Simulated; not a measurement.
This run works on a generated trial structure, not on a known crystal.

Input and command of a plane-wave DFT calculation:

```yaml
crystal:
  lattice:
    - [5.5164504681, 0.0, 0.0]
    - [-2.7582252341, 4.7773862441, 0.0]
    - [0.0, 0.0, 4.6883337502]
  atoms:
    - { symbol: Ba, position: [0.6666666667, 0.3333333333, 0.25] }
    - { symbol: Ba, position: [0.3333333333, 0.6666666667, 0.75] }
    - { symbol: Fe, position: [0.0, 0.0, 0.5], spin: 1.74 }
    - { symbol: Fe, position: [0.0, 0.0, 0.0], spin: 1.74 }
    - { symbol: O, position: [0.8489153882, 0.6978307764, 0.75] }
    - { symbol: O, position: [0.1510846118, 0.8489153882, 0.25] }
    - { symbol: O, position: [0.6978307764, 0.8489153882, 0.25] }
    - { symbol: O, position: [0.3021692236, 0.1510846118, 0.75] }
    - { symbol: O, position: [0.1510846118, 0.3021692236, 0.25] }
    - { symbol: O, position: [0.8489153882, 0.1510846118, 0.75] }
basis:
  ecutwfc: 420
kpoints:
  mp_grid: { grid: [6, 6, 6] }
hamiltonian:
  xc: pbe
scf:
  occupations: { method: gaussian, width: 0.1 }
output:
  forces: true
  stress: true
  eigenvalues: true
  populations: true
magnetization:
  spin_polarized: true
relax:
  adjacent_minimum: "off"
  f_tol: 0.01
  max_steps: 30
  cell: { stress_tol: 0.1, fix: [volume] }
```

```bash
dft run input.yaml --threads 1 --pin off --max-ram 2560MiB --backend cpu --events-out ev --progress --plain --runs-dir out
```

Processor: Intel(R) Xeon(R) Processor @ 2.70GHz, 1 thread, on a host shared with other jobs.

Problem. How long does it run, and how much memory does it take?

Solution. About 2 min, peak memory 0.67 GiB. It solves 56 bands at 28 k points (after reduction by symmetry) with about 2397 plane waves, in 40 SCF iterations over 4 ionic steps.
